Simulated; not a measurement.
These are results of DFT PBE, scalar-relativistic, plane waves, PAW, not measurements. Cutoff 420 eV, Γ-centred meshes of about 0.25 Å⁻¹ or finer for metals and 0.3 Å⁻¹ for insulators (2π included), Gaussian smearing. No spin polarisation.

All energies are static (0 K, no zero-point motion).

Two forms of In6O were relaxed alike.

A.

```
CELL_PARAMETERS angstrom
3.32093 0.00000 0.00000
-1.66047 2.87601 0.00000
0.00000 0.00000 17.90739
ATOMIC_POSITIONS crystal
In 0.66667 0.33333 0.91345
In 0.33333 0.66667 0.08655
In 0.00000 0.00000 0.73882
In 0.66667 0.33333 0.42162
In 0.33333 0.66667 0.57839
In 0.00000 0.00000 0.26118
O 0.00000 0.00000 0.00000
```

B.

```
CELL_PARAMETERS angstrom
5.91708 0.00000 0.00000
-2.95854 5.12434 0.00000
0.00000 0.00000 5.66009
ATOMIC_POSITIONS crystal
In 0.34103 0.00000 0.75246
In 0.00000 0.34103 0.75246
In 0.65897 0.65897 0.75246
In 0.00000 0.65897 0.24754
In 0.65897 0.00000 0.24754
In 0.34103 0.34103 0.24754
O 0.00000 0.00000 0.50000
```

**Question.** Which would you expect to be lower, and how large is the difference?

**Answer.** A is lower, by 32 meV/atom. A has space group P-3m1 (No. 164), 24.4 Å³/atom and no gap on its mesh; B has space group P-31m (No. 162), 24.5 Å³/atom and no gap. In A, around In on its first site lie 3 O at 2.47 Å, 6 In at 3.32 Å and 6 In at 3.64–3.67 Å; around In on its second site lie 9 In at 3.32–3.45 Å and 3 In at 3.67 Å; around O lie 6 In at 2.47 Å; 1 more site not described. In B, around In lie 1 O at 2.47 Å and 12 In at 3.38–3.50 Å; around O lie 6 In at 2.47 Å. Both come from trial cells of a structure search, whose lowest cell (P3m1, 24.8 Å³/atom) lies 56 meV/atom below the lower of the two.

Trial moments fell under 0.15 μB along the way in P-3m1 and P-31m; another start might hold them. Cells relaxed within their symmetry can be saddle points. Some candidate types were left out of the draw beforehand, so a known form may be missing.

Wall times, where recorded: PBE single point (4 runs, 7 atoms), 6.8 to 10 s each on one thread; PBE cell relaxation (3 runs, 7 atoms), 88 s to 6.8 min each on 1 to 4 threads; PBE phonon run, 19 min on 3 threads. They ran on Arm Neoverse V2 or Intel Xeon 6975P-C (Granite Rapids). Launch command of the longest: `dft run input.yaml --threads 3 --pin off --max-ram 7680MiB --backend cpu --events-out ev --progress --plain --runs-dir out`. The times give a sense of scale, and aren't a controlled comparison. The hosts were shared, and the program was a development build.
